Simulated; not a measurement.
Theory: DFT PBE, scalar-relativistic, plane waves, PAW, and for the lanthanide a 4f-in-core norm-conserving potential. Cutoff 770 eV, Γ-centred meshes of about 0.25 Å⁻¹ or finer for metals and 0.3 Å⁻¹ for insulators (2π included), Gaussian smearing. No spin polarisation.

Temperature and zero-point effects are left out.

Two forms of ErB4O were relaxed alike.

1.

Space group F222 (No. 22). a = 5.451 Å, b = 6.191 Å, c = 9.531 Å, α = 90.00°, β = 90.00°, γ = 90.00°
```
atom  site  symmetry       x       y       z
  Er    4d       222  0.7500  0.2500  0.2500
   B    8e       2.. 0.7492  0.0000  0.0000
   B    8g       ..2  0.5000  0.0000  0.4080
   O    4b       222  0.5000  0.0000  0.0000
```

2.

Space group P2 (No. 3). a = 3.165 Å, b = 5.046 Å, c = 4.436 Å, α = 90.00°, β = 104.51°, γ = 90.00°
| atom | site | symmetry | x | y | z |
| --- | --- | --- | --- | --- | --- |
| Er | 1d | 2 | 0.5000 | 0.7249 | 0.5000 |
| B | 2e | 1 | 0.7260 | 0.2283 | 0.4339 |
| B | 2e | 1 | 0.7897 | 0.3610 | 0.0880 |
| O | 1c | 2 | 0.5000 | 0.6253 | 0.0000 |

Problem. Which is lower in energy, and by how much?

Solution. Cell 2 is lower, by 65 meV/atom. Cell 1 has space group F222 (No. 22), 13.4 Å³/atom and no gap on its mesh; cell 2 has space group P2 (No. 3), 11.4 Å³/atom and no gap. Counting B or Er atoms around O (for each partner element, those within 1.25 times its shortest distance or 1.15 times the sum of covalent radii, where it is the nearest in units of that sum or under 1.3; a plus sign parts groups by distance over the sum of covalent radii), cell 1 has O 2+4 and cell 2 has O 2+2. Cell 1 holds B–B units of three or more atoms (shortest 1.62 Å); cell 2 holds B–B nets (shortest 1.68 Å). The denser one is the lower, and pressure would at first widen the difference. Both come from trial cells of a structure search, whose lowest cell (R3m, 11.7 Å³/atom) lies 111 meV/atom below the lower of the two.

Cells relaxed within their symmetry can be saddle points. Some types were kept out of the candidates beforehand, so the set may lack a known form.

The lanthanide is trivalent by construction, without f bands, f moments or other valences.

Time and hardware: 3 of the runs behind this (PBE cell relaxation; inputs of 6 atoms) took 3.4 to 12 min of wall time each, on one thread of Intel Xeon Platinum 8259CL (Skylake/Cascade Lake). Launch command: `dft run input.yaml --threads 1 --pin off --max-ram 2816MiB --backend cpu --events-out ev --progress --plain --runs-dir out`. The hosts were shared with other jobs. The program was a development build.
